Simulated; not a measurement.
Theory: DFT PBE, scalar-relativistic, plane waves, PAW. Settings: cutoff 420 eV, Γ-centred meshes spaced at most about 0.3 Å⁻¹, and about 0.25 Å⁻¹ or finer for metals (2π included), Gaussian smearing. No spin polarisation.

All energies are static (0 K, no zero-point motion).

Two forms of Sn₂Bi₂S were relaxed alike.

A.

```
CELL_PARAMETERS angstrom
5.50572 0.00000 0.00000
-2.75286 4.76809 0.00000
0.00000 0.00000 8.21267
ATOMIC_POSITIONS crystal
Sn 0.00000 0.00000 0.29704
Sn 0.00000 0.00000 0.70296
Bi 0.33333 0.66667 0.50000
Bi 0.66667 0.33333 0.50000
S 0.00000 0.00000 0.00000
```

B.

```
CELL_PARAMETERS angstrom
4.29920 0.00000 0.00000
-2.14960 3.72322 0.00000
0.00000 0.00000 9.19810
ATOMIC_POSITIONS crystal
Sn 0.33333 0.66667 0.59923
Sn 0.66667 0.33333 0.40077
Bi 0.33333 0.66667 0.19138
Bi 0.66667 0.33333 0.80862
S 0.00000 0.00000 0.00000
```

Question: Which form is favoured at zero pressure, and by what margin per atom?

Answer: B is lower, by 134 meV/atom. A has space group P6/mmm (No. 191), 43.1 Å³/atom and no gap on its mesh; B has space group P-3m1 (No. 164), 29.4 Å³/atom and no gap. Counting Bi or Sn atoms around S (for each partner element, those within 1.25 times its shortest distance or 1.15 times the sum of covalent radii, where it is the nearest in units of that sum or under 1.3; the shortest distance is added where it exceeds 1.18 times the sum of covalent radii), A has S 2 and B has S 6 from 3.0 Å. The denser one is the lower, and pressure would at first widen the difference. Even the lower one lies +0.07 eV/atom against the reference forms of the elements (uncorrected), so neither is stable at this level. In A, around Sn lie 1 S at 2.44 Å, 1 Sn at 3.33 Å and 6 Bi at 3.59 Å; around Bi lie 3 Bi at 3.18 Å and 6 Sn at 3.59 Å; S is surrounded by 2 Sn at 2.44 Å. In B, Sn has 3 Sn at 3.08 Å and 3 Bi at 3.14 Å; Bi has 3 S at 3.04 Å and 3 Sn at 3.14 Å; S has 6 Bi at 3.04 Å. Both come from invented guesses.

These runs have no spin–orbit coupling, which can matter for Bi. Cells relaxed within their symmetry can be saddle points.
